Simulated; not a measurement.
# Energy ranking of Al3Ru4 structures

All numbers below come from an electronic-structure code, DFT PBE, scalar-relativistic, plane waves, PAW. All cells share a 420 eV cutoff and Γ-centred k meshes spaced at most about 0.3 Å⁻¹ (about 0.25 or finer for metals, 2π included). No spin polarisation.

Formation energies are uncorrected and refer to the elements' standard structures at the same level.

These are static total energies at zero pressure. The comparison covers the computed candidates alone.

Invented guesses were relaxed alike, and ends that match in structure were merged. ΔE counts from the first row. Coordination counts all near atoms (those within 1.25 times the shortest distance at each site; a plus sign parts nearer from farther groups; a slash parts the counts of unlike sites). The ends were matched against large subsets of the Crystallography Open Database and the Materials Project, so a missing match doesn't prove that a structure is unreported.

| # | reached from | type and space group | atoms | Å³/atom | coordination | ΔE (meV/atom) | gap on mesh (eV) | in databases |
| --- | --- | --- | --- | --- | --- | --- | --- | --- |
| 1 | a cell proposed by chemical analogy | I4/mmm (No. 139) | 7 | 13.6 | Al 8+5/8+6, Ru 8+6 | 0 | 0.00 | no match |
| 2 | a cell proposed by chemical analogy | R-3m (No. 166) | 7 | 13.7 | Al 14/8+6, Ru 8+6 | 83 | 0.00 | no match |
| 3 | Nb3S4 type (P-3m1) | P-3m1 (No. 164) | 7 | 14.0 | Al 12, Ru 12 | 186 | 0.00 | no match |

The lowest: Space group I4/mmm (No. 139), tetragonal, a = 2.976 Å, c = 21.503 Å. Al on a site of symmetry 4/mmm is surrounded by 8 Ru at 2.59 Å and 6 Al at 2.94–2.98 Å; Al on a site of symmetry 4mm has 8 Ru at 2.55–2.67 Å, 5 Al at 2.94–2.98 Å and 1 Ru at 3.23 Å; around Ru on its first site lie 8 Al at 2.55–2.59 Å and 6 Ru at 2.98–3.07 Å; around Ru on its second site lie 4 Ru at 2.64 Å, 4 Al at 2.67 Å, 5 Ru at 2.98–3.07 Å and 1 Al at 3.23 Å. Its energy over the elements is −0.52 eV/atom. A negative formation energy is needed for stability but isn't enough: competing phases decide. An observed structure of this formula, if there is one, may be missing.

```cif
data_structure
_symmetry_space_group_name_H-M 'I4/mmm'
_symmetry_Int_Tables_number 139
_cell_length_a 2.9761
_cell_length_b 2.9761
_cell_length_c 21.5032
_cell_angle_alpha 90.000
_cell_angle_beta 90.000
_cell_angle_gamma 90.000
_cell_volume 190.46
loop_
_atom_site_label
_atom_site_type_symbol
_atom_site_symmetry_multiplicity
_atom_site_Wyckoff_symbol
_atom_site_fract_x
_atom_site_fract_y
_atom_site_fract_z
_atom_site_occupancy
Al1 Al 2 a 0.00000 0.00000 0.00000 1
Al2 Al 4 e 0.00000 0.00000 0.13685 1
Ru1 Ru 4 e 0.50000 0.50000 0.07025 1
Ru2 Ru 4 e 0.50000 0.50000 0.21292 1
```

The second: Space group R-3m (No. 166), trigonal, a = 4.216 Å, c = 18.731 Å. Al on a site of symmetry 3m is surrounded by 7 Ru at 2.55–2.66 Å, 4 Al at 2.82–2.98 Å and 3 Ru at 3.09 Å; around Al on a site of symmetry -3m lie 8 Ru at 2.61–2.63 Å and 6 Al at 2.98 Å; Ru on its first site is surrounded by 7 Al at 2.55–2.66 Å, 1 Ru at 2.67 Å and 6 Ru at 2.96–3.08 Å; around Ru on its second site lie 4 Al at 2.60–2.63 Å, 4 Ru at 2.62–2.67 Å, 3 Ru at 2.96 Å and 3 Al at 3.09 Å. Counting all near atoms, the first has Al 8+5/8+6, Ru 8+6 and the second has Al 14/8+6, Ru 8+6. Cells relaxed within their symmetry can be saddle points.

```yaml
crystal:
  lattice:
    - [2.10781, 1.21694, 6.24368]
    - [-2.10781, 1.21694, 6.24368]
    - [0.00000, -2.43389, 6.24368]
  atoms:
    - { symbol: Al, position: [0.42484, 0.42484, 0.42484] }
    - { symbol: Al, position: [0.57516, 0.57516, 0.57516] }
    - { symbol: Al, position: [0.00000, 0.00000, 0.00000] }
    - { symbol: Ru, position: [0.71716, 0.71716, 0.71716] }
    - { symbol: Ru, position: [0.28284, 0.28284, 0.28284] }
    - { symbol: Ru, position: [0.14053, 0.14053, 0.14053] }
    - { symbol: Ru, position: [0.85947, 0.85947, 0.85947] }
```

Some candidate types were left out of the draw beforehand, so a known form may be missing.
